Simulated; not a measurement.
The cell of Zn3SnO3 is invented: species swapped into a database cell of Ca3BN3 (P4/mmm, No. 123), with Zn on the Ca sites, Sn on the B sites and O on the N sites. Its size is a rough estimate.

```cif
data_structure
_symmetry_space_group_name_H-M 'P4/mmm'
_symmetry_Int_Tables_number 123
_cell_length_a 3.4211
_cell_length_b 3.4211
_cell_length_c 7.9167
_cell_angle_alpha 90.000
_cell_angle_beta 90.000
_cell_angle_gamma 90.000
_cell_volume 92.66
loop_
_atom_site_label
_atom_site_type_symbol
_atom_site_symmetry_multiplicity
_atom_site_Wyckoff_symbol
_atom_site_fract_x
_atom_site_fract_y
_atom_site_fract_z
_atom_site_occupancy
Zn1 Zn 2 h 0.50000 0.50000 0.27780 1
Zn2 Zn 1 a 0.00000 0.00000 0.00000 1
Sn1 Sn 1 b 0.00000 0.00000 0.50000 1
O1 O 2 g 0.00000 0.00000 0.33540 1
O2 O 1 c 0.50000 0.50000 0.00000 1
```

Level of theory: DFT PBE, scalar-relativistic, plane waves, PAW. Cutoff 420 eV, Gaussian smearing, Γ-centred meshes. Cell and atoms relax first on a coarse mesh, the cell is then made exact in the group found at 0.06 to 0.08 Å, and last on a converged mesh; the steps can't lower the symmetry of their start. No spin polarisation.

A guess keeps its type if space group and coordination stay and the shape of the cell changes little (axis ratios within about 15 %, angles within 6°); the volume may change.

Task: Will the relaxed cell still be of the starting type?

Result: It doesn't keep its type. The symmetry stays P4/mmm (No. 123). The volume per atom shrinks by 0.9 %, from 13.2 to 13.1 Å³. The shortest distance goes from 1.30 Å (Sn–O) to 2.14 Å (Zn–O). The ratio c/a of the conventional cell changes by a factor of 1.42. Counting neighbours within 15 % of an atom's shortest distance, the start has O 1/6, Sn 2, Zn 5/6 and the end O 5/6, Sn 6, Zn 5/6. In detail, at the end Zn on a site of symmetry 4mm is surrounded by 5 O at 2.14–2.18 Å; around Sn lie 2 O at 2.79 Å and 4 Sn at 3.03 Å; around O on a site of symmetry 4mm lie 5 Zn at 2.14–2.20 Å and 1 Sn at 2.79 Å; 2 more sites not described.

```yaml
crystal:
  lattice:
    - [3.03128, 0.00000, 0.00000]
    - [0.00000, 3.03128, 0.00000]
    - [0.00000, 0.00000, 9.98984]
  atoms:
    - { symbol: Zn, position: [0.50000, 0.50000, 0.21832] }
    - { symbol: Zn, position: [0.50000, 0.50000, 0.78168] }
    - { symbol: Zn, position: [0.00000, 0.00000, 0.00000] }
    - { symbol: Sn, position: [0.00000, 0.00000, 0.50000] }
    - { symbol: O, position: [0.00000, 0.00000, 0.22057] }
    - { symbol: O, position: [0.00000, 0.00000, 0.77943] }
    - { symbol: O, position: [0.50000, 0.50000, 0.00000] }
```

The last run used a 10×10×4 mesh (in the run's order of axes) for its 7-atom cell and Gaussian smearing of 0.10 eV. A structure relaxed within its symmetry needn't be a true minimum. Another cell of the same search, in R3m, lies 168 meV/atom lower, so this cell isn't the stable form at this level.

In counts of neighbours, a slash parts the counts of unlike sites.

Cost: 3 of the runs behind this (PBE cell relaxation; inputs of 7 atoms) took 2.5 to 4.9 min of wall time each, on 1 to 4 threads of Intel Xeon at 2.5 GHz (Skylake/Cascade Lake). Launch command of the longest: `dft run input.yaml --threads 1 --pin off --max-ram 2560MiB --backend cpu --events-out ev --progress --plain --runs-dir out`. The hosts were shared, so the times are rough. The program was a development build.
